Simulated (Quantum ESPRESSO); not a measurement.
# Tuning the work function of Ti(0001), part 2 of 8

Aim: how a monolayer of each of several elements shifts the work function of Ti(0001).

Quantum ESPRESSO 7.5; plane-wave DFT, PBE, GBRV ultrasoft pseudopotentials.

So far. Step 2 (Relaxing the ions, clean face, with nosym = False): The message: “checkallsym (1): some of the original symmetry operations not satisfied”. The slab starts symmetric, and holding atoms on one side alone breaks that symmetry at the first step; without symmetry the check falls away, at the price of more k points. Step 3 (Relaxation with pw.x, clean face): The relaxation lowers the energy by 16 meV an atom. On the free atoms the largest force ends at 0.025 eV/Å.

## (4) Self-consistent run, clean face

The effective screening medium with bc1 puts vacuum on both sides and removes the images along the normal. The slab must sit about z = 0, symmetry is kept, and the .esm1 file holds the planar potential.

clean.esm.in

```
&control
  prefix = 'clean.esm'
  outdir = './out'
  pseudo_dir = './pseudo'
  calculation = 'scf'
  tprnfor = .true.
/
&system
  ibrav = 0
  nat = 4
  ntyp = 1
  ecutwfc = 40
  ecutrho = 200
  occupations = 'smearing'
  smearing = 'mv'
  degauss = 0.02
  assume_isolated = 'esm'
  esm_bc = 'bc1'
/
&electrons
  conv_thr = 1e-07
  mixing_beta = 0.4
  electron_maxstep = 120
  mixing_mode = 'local-TF'
/
ATOMIC_SPECIES
  Ti  47.8670  ti_pbe_v1.4.uspp.F.UPF
CELL_PARAMETERS angstrom
  2.95000000000000 0.00000000000000 0.00000000000000
  1.47500000000000 2.55477494116409 0.00000000000000
  0.00000000000000 0.00000000000000 23.02690000000000
ATOMIC_POSITIONS crystal
  Ti  0.666666666700 0.666666666700 -0.150197099350
  Ti  0.000000000000 0.000000000000 -0.048476937250
  Ti  0.666666554800 0.666666582200 0.056281864450
  Ti  -0.000000054900 -0.000000015300 0.150197099350
K_POINTS automatic
  12 12 1 0 0 0
```

Run with:

```bash
$ OMP_NUM_THREADS=1 mpirun -n 4 pw.x -nk 4 -in clean.esm.in > clean.esm.out
```

What it wrote:

```text
[banner, memory and clock lines left out]
Program PWSCF v.7.5 starts
[citation notice left out]

[...]
Message from routine setup:
[...]
bravais-lattice index     =            0
     lattice parameter (alat)  =       5.5747  a.u.
     unit-cell volume          =    1171.1344 (a.u.)^3
     number of atoms/cell      =            4
     number of atomic types    =            1
     number of electrons       =        48.00
     number of Kohn-Sham states=           29
     kinetic-energy cutoff     =      40.0000  Ry
     charge density cutoff     =     200.0000  Ry
     scf convergence threshold =      1.0E-07
     mixing beta               =       0.4000
     number of iterations used =            8  local-TF  mixing
     Exchange-correlation=  SLA  PW   PBX  PBC
                           (   1   4   3   4   0   0   0)

     Effective Screening Medium Method
     Boundary Conditions: Vacuum-Slab-Vacuum
     total charge in unit cell        =   0.0000
     grid points for fit at edges     =        4

[...]
PseudoPot. # 1 for Ti read from file:
     ./pseudo/ti_pbe_v1.4.uspp.F.UPF
     Pseudo is Ultrasoft + core correction, Zval = 12.0
     Generated by new atomic code, or converted to UPF format
     Using radial grid of  851 points,  6 beta functions with:
                l(1) =   0
                l(2) =   0
                l(3) =   1
                l(4) =   1
                l(5) =   2
                l(6) =   2
     Q(r) pseudized with  6 coefficients,  rinner =    1.000   1.000   1.000
                                                       1.000   1.000

     atomic species   valence    mass     pseudopotential
     Ti               12.00    47.86700     Ti( 1.00)

      6 Sym. Ops. (no inversion) found

[...]
number of k points=    19  Marzari-Vanderbilt smearing, width (Ry)=  0.0200
[...]
Dense  grid:    56127 G-vectors     FFT dimensions: (  25,  25, 200)

     Smooth grid:    40123 G-vectors     FFT dimensions: (  24,  24, 180)

     Check: negative core charge=   -0.000004

     Initial potential from superposition of free atoms

     starting charge      43.9998, renormalised to      48.0000

     negative rho (up, down):  1.095E-02 0.000E+00
     Starting wfcs are   40 randomized atomic wfcs

     per-process dynamical memory:    47.3 Mb

     Self-consistent Calculation

     iteration #  1     ecut=    40.00 Ry     beta= 0.40
     Davidson diagonalization with overlap
     ethr =  1.00E-02,  avg # of iterations =  6.4

     negative rho (up, down):  9.560E-03 0.000E+00

     total energy              =    -476.92841552 Ry
     estimated scf accuracy    <       1.95773012 Ry

     iteration #  2     ecut=    40.00 Ry     beta= 0.40
[...]
negative rho (up, down):  8.493E-03 0.000E+00

[...]
total energy              =    -476.48608790 Ry
     estimated scf accuracy    <       1.00149302 Ry

     iteration #  3     ecut=    40.00 Ry     beta= 0.40
[...]
negative rho (up, down):  7.846E-03 0.000E+00

[...]
total energy              =    -476.77745356 Ry
     estimated scf accuracy    <       0.09683920 Ry

     iteration #  4     ecut=    40.00 Ry     beta= 0.40
[...]
c_bands:  5 eigenvalues not converged
     c_bands:  2 eigenvalues not converged
     c_bands:  1 eigenvalues not converged
[...]
negative rho (up, down):  8.890E-03 0.000E+00

[...]
total energy              =    -476.85223401 Ry
     estimated scf accuracy    <       0.15314203 Ry

     iteration #  5     ecut=    40.00 Ry     beta= 0.40
[...]
negative rho (up, down):  9.097E-03 0.000E+00

[...]
total energy              =    -476.85696120 Ry
     estimated scf accuracy    <       0.06311707 Ry

     iteration #  6     ecut=    40.00 Ry     beta= 0.40
[...]
negative rho (up, down):  1.551E-02 0.000E+00

[...]
total energy              =    -476.84758597 Ry
     estimated scf accuracy    <       0.05886446 Ry

[...]
iteration # 32     ecut=    40.00 Ry     beta= 0.40
[...]
negative rho (up, down):  6.057E-03 0.000E+00

[...]
total energy              =    -476.86307651 Ry
     estimated scf accuracy    <       0.00000073 Ry

     iteration # 33     ecut=    40.00 Ry     beta= 0.40
[...]
negative rho (up, down):  6.042E-03 0.000E+00

[...]
total energy              =    -476.86308735 Ry
     estimated scf accuracy    <       0.00000016 Ry

     iteration # 34     ecut=    40.00 Ry     beta= 0.40
[...]
negative rho (up, down):  6.057E-03 0.000E+00

[...]
total energy              =    -476.86306739 Ry
     estimated scf accuracy    <       0.00000017 Ry

     iteration # 35     ecut=    40.00 Ry     beta= 0.40
[...]
negative rho (up, down):  6.004E-03 0.000E+00

[...]
End of self-consistent calculation

          k = 0.0000 0.0000 0.0000 (  5031 PWs)   bands (ev):

   -61.3968 -61.3126 -61.2002 -61.0894 -37.8457 -37.7738 -37.4512 -37.3626
   -37.3626 -37.2866 -37.2866 -37.1919 -37.1873 -37.1873 -37.0943 -37.0943
   -10.1790  -9.2379  -8.0359  -7.2315  -4.6799  -4.4456  -4.0100  -3.9364
    -3.7942  -3.7877  -3.7187  -3.7162  -3.6196

          k = 0.0000 0.0962 0.0000 (  5051 PWs)   bands (ev):

   -61.3920 -61.3072 -61.1958 -61.0860 -37.8350 -37.7683 -37.4619 -37.3874
   -37.3699 -37.3214 -37.2949 -37.2222 -37.1942 -37.1806 -37.1204 -37.0997
    -9.9904  -9.0562  -7.8624  -7.0672  -4.7424  -4.4768  -4.1890  -4.0830
    -3.8844  -3.7858  -3.6884  -3.6361  -3.6080

[...]
the Fermi energy is    -4.4217 ev

!    total energy              =    -476.86309644 Ry
     estimated scf accuracy    <       0.00000007 Ry
     smearing contrib. (-TS)   =      -0.00381623 Ry
     internal energy E=F+TS    =    -476.85928020 Ry

     The total energy is F=E-TS. E is the sum of the following terms:
     one-electron contribution =    5981.49874015 Ry
     hartree contribution      =   -3006.29397274 Ry
     xc contribution           =     -71.97998834 Ry
     ewald contribution        =   -3380.08405927 Ry

     convergence has been achieved in  35 iterations

     negative rho (up, down):  6.004E-03 0.000E+00

     Forces acting on atoms (cartesian axes, Ry/au):

     atom    1 type  1   force =     0.00000000    0.00000000    0.02553841
     atom    2 type  1   force =     0.00000000    0.00000000   -0.02526056
     atom    3 type  1   force =     0.00000000    0.00000000    0.00066563
     atom    4 type  1   force =     0.00000000    0.00000000   -0.00085110

     Total force =     0.035937     Total SCF correction =     0.001580

[...]
```

Wall time 71 s (4 MPI ranks of Arm Neoverse V1, shared host); peak memory 0.43 GiB; 4.7 min of CPU time.

This step gave:

```
Fermi energy                                                   : -4.422 eV
vacuum line at the lower end of the cell, over the Fermi level : 4.435 eV
vacuum line at the upper end of the cell, over the Fermi level : 4.408 eV
```

Electrostatic potential energy of an electron; zero at the Fermi level. Potential energy, planar mean against z:

```
z (Å)  potential energy, planar mean (eV)
-11.5                                4.44
-11.0                                4.44
-10.5                                4.44
-10.0                                4.44
 -9.5                                4.44
 -9.0                                4.43
 -8.5                                4.43
 -8.0                                4.43
 -7.5                                4.43
 -7.0                                4.41
 -6.5                                4.36
 -6.0                                4.22
 -5.5                                3.82
 -5.0                                2.67
 -4.5                              -0.344
 -4.0                               -9.23
 -3.5                               -19.4
 -3.0                               -11.1
 -2.5                               -1.05
 -2.0                               -1.76
 -1.5                               -13.1
 -1.0                               -18.6
 -0.5                               -6.80
  0.0                              -0.150
  0.5                               -3.02
  1.0                               -15.3
  1.5                               -17.4
  2.0                               -4.92
  2.5                               -1.77
  3.0                               -11.1
  3.5                               -19.3
  4.0                               -9.23
  4.5                              -0.374
  5.0                                2.64
  5.5                                3.79
  6.0                                4.20
  6.5                                4.34
  7.0                                4.38
  7.5                                4.40
  8.0                                4.41
  8.5                                4.41
  9.0                                4.41
  9.5                                4.41
 10.0                                4.41
 10.5                                4.41
 11.0                                4.41
```

The vacuum levels are read from the outermost 0.7 Å of the cell on either side.

The run needed 35 iterations to bring the estimated error under 1e-07 Ry; the largest force on any atom, held or free, is 0.66 eV/Å.

Inside the slab this potential holds the local part of the pseudopotentials, which can be repulsive at the nuclei; only its value in the vacuum has a meaning of its own.

## (5) Projected density of states, clean face

Projections on atomic orbitals tell which layers and orbitals hold the states near the zero of energy.

clean.pdos.in

```
&projwfc
  prefix = 'clean.esm'
  outdir = './out'
  filpdos = 'clean.pdos'
  Emin = -12.422
  Emax = -0.422
  DeltaE = 0.1
  ngauss = 0
  degauss = 0.01
/
```

Run with:

```bash
$ OMP_NUM_THREADS=1 mpirun -n 4 projwfc.x -in clean.pdos.in > clean.pdos.out
```

What it wrote:

```text
[banner, memory and clock lines left out]
Program PROJWFC v.7.5 starts

          URL

     ./out/clean.esm.save/

     IMPORTANT: XC functional enforced from input :
     Exchange-correlation= PBE
                           (   1   4   3   4   0   0   0)
     Any further DFT definition will be discarded
     Please, verify this is what you really want

     Check: negative core charge=   -0.000004

     negative rho (up, down):  6.004E-03 0.000E+00

     Gaussian broadening (read from input): ngauss,degauss=   0    0.010000

     Calling projwave ....
     one sub-group per band group will be used

     linear algebra parallelized on   4 procs

  Problem Sizes
  natomwfc =           40
  nx       =           20
  nbnd     =           29
  nkstot   =           19
  npwx     =         1281
  nkb      =           72

     Atomic states used for projection
     (read from pseudopotential files):

     state #   1: atom   1 (Ti ), wfc  1 (l=0 m= 1)
     state #   2: atom   1 (Ti ), wfc  2 (l=1 m= 1)
     state #   3: atom   1 (Ti ), wfc  2 (l=1 m= 2)
     state #   4: atom   1 (Ti ), wfc  2 (l=1 m= 3)
     state #   5: atom   1 (Ti ), wfc  3 (l=0 m= 1)
     state #   6: atom   1 (Ti ), wfc  4 (l=2 m= 1)
     state #   7: atom   1 (Ti ), wfc  4 (l=2 m= 2)
     state #   8: atom   1 (Ti ), wfc  4 (l=2 m= 3)
     state #   9: atom   1 (Ti ), wfc  4 (l=2 m= 4)
     state #  10: atom   1 (Ti ), wfc  4 (l=2 m= 5)
     state #  11: atom   2 (Ti ), wfc  1 (l=0 m= 1)
     state #  12: atom   2 (Ti ), wfc  2 (l=1 m= 1)
     state #  13: atom   2 (Ti ), wfc  2 (l=1 m= 2)
     state #  14: atom   2 (Ti ), wfc  2 (l=1 m= 3)
     state #  15: atom   2 (Ti ), wfc  3 (l=0 m= 1)
     state #  16: atom   2 (Ti ), wfc  4 (l=2 m= 1)
     state #  17: atom   2 (Ti ), wfc  4 (l=2 m= 2)
     state #  18: atom   2 (Ti ), wfc  4 (l=2 m= 3)
     state #  19: atom   2 (Ti ), wfc  4 (l=2 m= 4)
     state #  20: atom   2 (Ti ), wfc  4 (l=2 m= 5)
     state #  21: atom   3 (Ti ), wfc  1 (l=0 m= 1)
     state #  22: atom   3 (Ti ), wfc  2 (l=1 m= 1)
     state #  23: atom   3 (Ti ), wfc  2 (l=1 m= 2)
     state #  24: atom   3 (Ti ), wfc  2 (l=1 m= 3)
     state #  25: atom   3 (Ti ), wfc  3 (l=0 m= 1)
     state #  26: atom   3 (Ti ), wfc  4 (l=2 m= 1)
     state #  27: atom   3 (Ti ), wfc  4 (l=2 m= 2)
     state #  28: atom   3 (Ti ), wfc  4 (l=2 m= 3)
     state #  29: atom   3 (Ti ), wfc  4 (l=2 m= 4)
     state #  30: atom   3 (Ti ), wfc  4 (l=2 m= 5)
     state #  31: atom   4 (Ti ), wfc  1 (l=0 m= 1)
     state #  32: atom   4 (Ti ), wfc  2 (l=1 m= 1)
     state #  33: atom   4 (Ti ), wfc  2 (l=1 m= 2)
     state #  34: atom   4 (Ti ), wfc  2 (l=1 m= 3)
     state #  35: atom   4 (Ti ), wfc  3 (l=0 m= 1)
     state #  36: atom   4 (Ti ), wfc  4 (l=2 m= 1)
     state #  37: atom   4 (Ti ), wfc  4 (l=2 m= 2)
     state #  38: atom   4 (Ti ), wfc  4 (l=2 m= 3)
     state #  39: atom   4 (Ti ), wfc  4 (l=2 m= 4)
     state #  40: atom   4 (Ti ), wfc  4 (l=2 m= 5)

[... projections of each state ...]
Lowdin Charges:

     Atom #   1: total charge =  11.6574, s =  3.0896,
     Atom #   1: total charge =  11.6574, p =  5.9901, pz=  1.9970, px=  1.9966, py=  1.9966,
     Atom #   1: total charge =  11.6574, d =  2.5777, dz2=  0.4505, dxz=  0.5029, dyz=  0.5029, dx2-y2=  0.5607, dxy=  0.5607,
     Atom #   2: total charge =  11.6392, s =  3.0474,
     Atom #   2: total charge =  11.6392, p =  5.9909, pz=  1.9968, px=  1.9971, py=  1.9971,
     Atom #   2: total charge =  11.6392, d =  2.6010, dz2=  0.5718, dxz=  0.4693, dyz=  0.4693, dx2-y2=  0.5453, dxy=  0.5453,
     Atom #   3: total charge =  11.6587, s =  3.0400,
     Atom #   3: total charge =  11.6587, p =  5.9896, pz=  1.9959, px=  1.9969, py=  1.9969,
     Atom #   3: total charge =  11.6587, d =  2.6290, dz2=  0.5835, dxz=  0.4855, dyz=  0.4855, dx2-y2=  0.5372, dxy=  0.5372,
     Atom #   4: total charge =  11.6906, s =  3.0899,
     Atom #   4: total charge =  11.6906, p =  5.9882, pz=  1.9958, px=  1.9962, py=  1.9962,
     Atom #   4: total charge =  11.6906, d =  2.6125, dz2=  0.4981, dxz=  0.4975, dyz=  0.4975, dx2-y2=  0.5597, dxy=  0.5597,
     Spilling Parameter:   0.0282

Note: The following floating-point exceptions are signalling: IEEE_DIVIDE_BY_ZERO IEEE_UNDERFLOW_FLAG
Note: The following floating-point exceptions are signalling: IEEE_DIVIDE_BY_ZERO IEEE_UNDERFLOW_FLAG
Note: The following floating-point exceptions are signalling: IEEE_DIVIDE_BY_ZERO IEEE_UNDERFLOW_FLAG
Note: The following floating-point exceptions are signalling: IEEE_DIVIDE_BY_ZERO IEEE_UNDERFLOW_FLAG
```

Run time: 0.97 s. Hardware: 4 MPI ranks; peak memory 0.11 GiB; 3.7 s of CPU time.

This step gave:

- spilling of the projection: 0.0282

Projected DOS an atom over height of the atomic layer and energy from the Fermi level. Columns are the atomic layers from the bottom up.

Ten even steps from '0' (0.00 states/eV) to '9' (2.45 states/eV), each cell a mean:
```
9658
9548
6335
7766
4445
3443
4454
2443
1221
1111
1111
0000
0000
0000
0000
0000
0000
0000
0000
0000
0000
0000
```
Columns: height of the atomic layer (Å) from -3.46 to 3.46 (not evenly spaced); rows upwards: energy from the Fermi level (eV) from -8.00 to 0.600.

The atomic orbitals miss 2.8 % of the occupied states, so charges and projections are rough.

[end of part 2 of 8]

[Logs are printed without paths, hosts, clocks, repeated set-up lines and the standing remarks that a program may print on its own settings, such as how far it seeks lower states.]

[Hosts, paths, dates, database ids (printed as entryN), source tags and the programs' standing remarks are cut or masked in the printed files.]

[Maps of the electrostatic potential energy from the unnamed code leave out the sawtooth potential of an applied field or a dipole correction, so their vacuum need not be flat; planar profiles and work functions include it.]
